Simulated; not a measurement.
**A sheet of Zr2CCl2 under strain**

A free-standing layer, 5 atoms in a cell of 3.347 × 3.347 Å at 120° (terminated MXene, hcp type), 6.16 Å between its outer nuclei, built from a prototype, its stability not tested in these runs. The program: PBE+D3(BJ), PAW, 420 eV, 12×12×1 mesh. It is strained by x per cent equally along both axes, atoms relaxed; y is the tensile stress along x per length. The small cell can't ripple, as a free sheet would under compression.

```tsv
x (%)	y (N/m)	vacuum level over E_F (eV)
-4.0	-10.99	4.45
-2.0	-4.96	4.29
0.0	0.00	4.15
2.0	4.46	4.02
4.0	8.15	4.02
7.0	?	?
```

Question: Fit y = c1 x + c2 x² to the other rows, give the stiffness, and predict the missing row.

Answer: Least squares on the rows shown. y = 2.385 x − 0.08721 x². The stiffness C11 + C12 is 100 c1 = 238 N/m, and the parabola would peak at x = 14 %, far outside the rows, so that is no strength. At x = 7.0 the fit asked for gives 12.42 N/m. The run gave 13.09 N/m, so the fit is 0.67 N/m too low, 2.8 % of the span of the series, against an rms of 0.09 N/m on the fitted rows. The row lies outside the fitted range. With a term in x³ added, a fit to the same known rows predicts 13.20 N/m, so most of the miss is curvature that the known rows already hold.

In the withheld run the vacuum level lies 4.17 eV over E_F.

Wall-clock times with 5 atoms in the input, where recorded: PBE+D3(BJ) cell relaxation, 31 s; PBE+D3(BJ) relaxation (5 runs), 47 to 71 s each. They ran on one thread (processor not recorded). Each time covers all that its run computed. The program was a development build.
